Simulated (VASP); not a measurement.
Runs of VASP 6.6.1 on MnO. Symmetry: F-43m, No. 216, cubic system. Conventional cell: a = 4.873 Å, b = 4.873 Å, c = 4.873 Å, α = 90.00°, β = 90.00°, γ = 90.00°. Around Mn (site symmetry -43m) lie 4 O at 2.11 Å. O (site symmetry -43m) is surrounded by 4 Mn at 2.11 Å. Measurements of this composition are mostly on another form, of space group No. 225.

| spin | U | fixed moment (μB) | gap on the mesh (eV) | pressure (GPa) | moment (μB) |
| --- | --- | --- | --- | --- | --- |
| collinear, random start | Mn d U = 5 eV | - | none | -4.4 | 5.00 |
| collinear, random start | Mn d U = 6 eV | - | none | (a) | 5.00 |
| collinear, ferromagnetic start | Mn d U = 6 eV | 4 | - | -10.0 | 4.00 |
| collinear, ferromagnetic start | Mn d U = 5 eV | - | none | -4.4 | 5.00 |
| off | Mn d U = 5 eV | - | none | -31.1 | - |

Alike in all rows: task single point; level PBEsol+U; potentials or basis VASP PAW PBE potentials, release 64 (Mn_pv, O); cell as given; k mesh 7 × 7 × 7; cutoff (eV) 520; smearing gaussian 0.05 eV.

**Question.** Estimate the missing entries.

**Answer.** (a) -3.7.

Caveats: the PAW data sets were made with another functional, which shifts forces and pressure a little; a cell with one magnetic atom can't hold antiferromagnetic order, which such compounds often take (some runs); the total moment is fixed, so each spin has its own Fermi level (some runs); the pressure on the cell as given is tens of GPa (some runs); an odd number of electrons without spin polarisation forces a metal (some runs); a magnetic or distorted state may lie lower (some runs); U without spin polarisation on a metal has little footing (some runs).

A gap of «none» marks a metal or a gap under the smearing width.

Runs at the PBE level aren't shown here.

Time and hardware: 5 timed runs behind this (PBEsol+U single point; inputs of 2 atoms) took 22 to 60 s of wall time each (median 42 s), on one MPI rank of AMD EPYC 7R43 (Zen 3). Launch command: `mpirun -np 1 vasp_std > vasp.out`. The hosts were shared, so the times are rough.
